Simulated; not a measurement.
# LaSi$_{2}$Ir$_{2}$: single run

The input file (plane waves):

```yaml
crystal:
  lattice:
    - [-0.005941, 4.38008, 0.003118]
    - [4.381583, -0.005941, 0.000295]
    - [2.187479, 2.183446, -5.070231]
  atoms:
    - { symbol: Si, position: [0.383306, 0.373069, 0.244891] }
    - { symbol: Si, position: [0.630333, 0.591366, 0.759951] }
    - { symbol: La, position: [0.967002, 0.991667, 0.006849] }
    - { symbol: Ir, position: [0.764919, 0.253681, 0.541276] }
    - { symbol: Ir, position: [0.223328, 0.75255, 0.524997] }
kpoints:
  mp_grid: { grid: [5, 5, 4], shift: [0.0, 0.0, 0.0] }
magnetization:
  noncollinear: true
  spin_orbit: true
scf:
  occupations: { method: tetrahedron }
hamiltonian:
  pseudopotentials: { kind: paw_fr }
  xc: pbe
basis:
  ecutwfc: 420
output:
  forces: true
  stress: true
  eigenvalues: true
```

The command:

```bash
dft run input.yaml --threads 1 --pin off --max-ram 2560MiB --backend cpu --events-out ev --progress --plain --runs-dir out
```

Origin of the cell: a cell with some sites substituted, so it need not be a known compound.

Output (shortened):

```
SCF iter   1: F=—  HF=-31468.315511 eV  Δρ=1.12e-1  dr2=2.95e1  dr2_m=0.00e0 (ungated)  |M|=0.00e0 ∫|m|=0.00e0 μB  defer=7
SCF iter   2: F=—  HF=-31465.652701 eV  Δρ=3.54e-2  dr2=1.94e0  dr2_m=0.00e0 (ungated)  |M|=0.00e0 ∫|m|=0.00e0 μB  defer=378
SCF iter   3: F=—  HF=-31465.407203 eV  Δρ=2.15e-2  dr2=6.58e-1  dr2_m=0.00e0 (ungated)  |M|=0.00e0 ∫|m|=0.00e0 μB  defer=388
SCF iter   4: F=—  HF=-31465.257144 eV  Δρ=6.23e-3  dr2=5.88e-2  dr2_m=0.00e0 (ungated)  |M|=0.00e0 ∫|m|=0.00e0 μB  defer=388
SCF iter   5: F=—  HF=-31465.235902 eV  Δρ=1.66e-3  dr2=4.96e-3  dr2_m=0.00e0 (ungated)  |M|=0.00e0 ∫|m|=0.00e0 μB  defer=384
SCF iter   6: F=—  HF=-31465.234967 eV  Δρ=7.49e-4  dr2=6.47e-4  dr2_m=0.00e0 (ungated)  |M|=0.00e0 ∫|m|=0.00e0 μB  defer=374
SCF iter   7: F=—  HF=-31465.234870 eV  Δρ=5.19e-4  dr2=4.98e-4  dr2_m=0.00e0 (ungated)  |M|=0.00e0 ∫|m|=0.00e0 μB  defer=374
SCF iter   8: F=—  HF=-31465.234796 eV  Δρ=1.80e-4  dr2=5.70e-5  dr2_m=0.00e0 (ungated)  |M|=0.00e0 ∫|m|=0.00e0 μB  defer=374
SCF iter   9: F=—  HF=-31465.234947 eV  Δρ=3.32e-5  dr2=1.92e-6  dr2_m=0.00e0 (ungated)  |M|=0.00e0 ∫|m|=0.00e0 μB  defer=374
SCF iter  10: F=-31465.234945 eV  HF=-31465.234945 eV  Δρ=6.11e-6  dr2=4.83e-8  dr2_m=0.00e0 (ungated)  |M|=0.00e0 ∫|m|=0.00e0 μB
SCF 1 converged in 10 iterations: F = -31465.234945 eV  dr2 = 4.83e-8
SCF converged after 10 iterations
Stability not checked: this state was not tested for a lower state beside it, because cold or Methfessel-Paxton smearing, or corrected tetrahedra, fill the levels in a way that the test cannot read (fill_not_monotonic; […]
Magnetization: |M| = 0.0000 μB,  M = (+0.0000, +0.0000, +0.0000) μB
Absolute magnetization: 0.0000 μB (∫|m|)
  site 0: m = (+0.0000, +0.0000, +0.0000) μB, |m| = 0.0000 μB  (R = 1.02 Å)
  site 1: m = (+0.0000, +0.0000, +0.0000) μB, |m| = 0.0000 μB  (R = 0.93 Å)
  site 2: m = (+0.0000, +0.0000, +0.0000) μB, |m| = 0.0000 μB  (R = 1.25 Å)
  site 3: m = (+0.0000, +0.0000, +0.0000) μB, |m| = 0.0000 μB  (R = 0.93 Å)
  site 4: m = (+0.0000, +0.0000, +0.0000) μB, |m| = 0.0000 μB  (R = 0.99 Å)
Free energy (F): -31465.234945 eV
Harris-Foulkes:  -31465.234945 eV  (|F-HF|=1.92e-8)
Internal energy: -31465.232551 eV  (E = F + TS)
E sigma→0 (E₀):  -31465.234945 eV
Entropy (-TS):   -0.002394 eV (-0.479 meV/atom)
Fermi energy:    14.287406 eV
--- Per-component energies (eV) ---
  E_band       = -479.375297
  E_kinetic    = 1514.965291
  E_local      = -4435.436627  (includes V_loc(G=0)·N_el)
  E_nonlocal   = 274.293100
  E_hartree    = 1766.932351
  E_xc         = -784.316930
  E_vxc        = -839.656585  (∫ρ·V_xc dr)
  E_paw        = -24944.724021  (= ΣΔE_a)
  E_vpaw       = -527.397432  (= ΣTr[D̂ρ^β])
  E_aug_tail   = 0.000147  (compensation charges beyond the density's cutoff)
  E_ewald      = -4856.945862
  E_smearing   = -0.002394  (= −TS)
  Σ components = -31465.234945   (vs F -31465.234945, Δ=0.00e0)
--- Forces (eV/Å), atoms counted from 1 ---
  atom   1  Si     0.158855    -0.163157    -1.880721
  atom   2  Si     2.050490    -0.842169    -0.132252
  atom   3  La    -0.136538     0.748768    -0.489114
  atom   4  Ir    -1.983583    -1.004465     1.759251
  atom   5  Ir    -0.089229     1.261057     0.742807
  max |Σ_I F_I| component: 3.34e-5 eV/Å
--- Stress (GPa, compression-positive) ---
      -11.290012       0.058178      -2.408666
        0.058179     -13.577125       0.243346
       -2.408667       0.243348      -4.347493
  P = ⅓ Tr σ = -9.7382 GPa (-97.382 kbar)
```

Caveats: forces and stress under tetrahedra may miss the slope of the energy; no moments, though an odd count or open d shells may carry them; the k mesh is coarse if the cell is a metal.

It ran for 3 min on 1 thread of Arm Neoverse N1, with other jobs on the host, peak memory 0.94 GiB, from the program's own first density.
